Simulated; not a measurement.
## All-electron card of YAs

```yaml
crystal:
  lattice:
    - [0.00000, 3.23533, 3.23533]
    - [3.23533, 0.00000, 3.23533]
    - [3.23533, 3.23533, 0.00000]
  atoms:
    - { symbol: Y, position: [0.00000, 0.00000, 0.00000] }
    - { symbol: As, position: [0.25000, 0.25000, 0.25000] }
```

Atom numbers follow the list: Y1, As2.

The cell was built from the zincblende type and relaxed in the same program, and has space group F-43m; it needn't be a known or the stable phase.

Methods: DFT, PBE, all-electron LAPW, scalar-relativistic; DFT, PBE, PAW with the program's default frozen-core files, scalar-relativistic.

For LAPW: a Γ-centred 9×9×9 k mesh, Fermi–Dirac smearing of 0.03 eV, basis error target 0.5 meV/atom, no spin polarisation. PAW takes a cutoff of 420 eV at this cell. The runs share mesh, smearing and spin set-up. Values come from LAPW unless marked.

```yaml
Band_gap: 1.59 eV, direct at X (-0.5, -0.5, 0)
Volume_per_atom: 33.87 Å³
Pressure_at_this_cell: -0.01 GPa
```

Bader charges (from the PAW run): what does the calculation give?

Y1 +1.74, As2 -1.74 e.

Löwdin charges (with 0.04 e of the cell spilling out of the atomic basis, so their sizes and signs hang on that basis): what does the calculation give?

Y1 0.77, As2 -0.73 e.

Time and hardware: of two timed runs behind this (inputs of 2 atoms), the shorter took 36 s of wall time and the longer 38 s, on one thread of Intel Xeon Platinum 8259CL (Skylake/Cascade Lake). Launch command: `dft run input.yaml --threads 1 --pin off --max-ram 2048MiB --backend cpu --events-out ev --progress --plain --runs-dir out`. The hosts were shared, and the program was a development build.
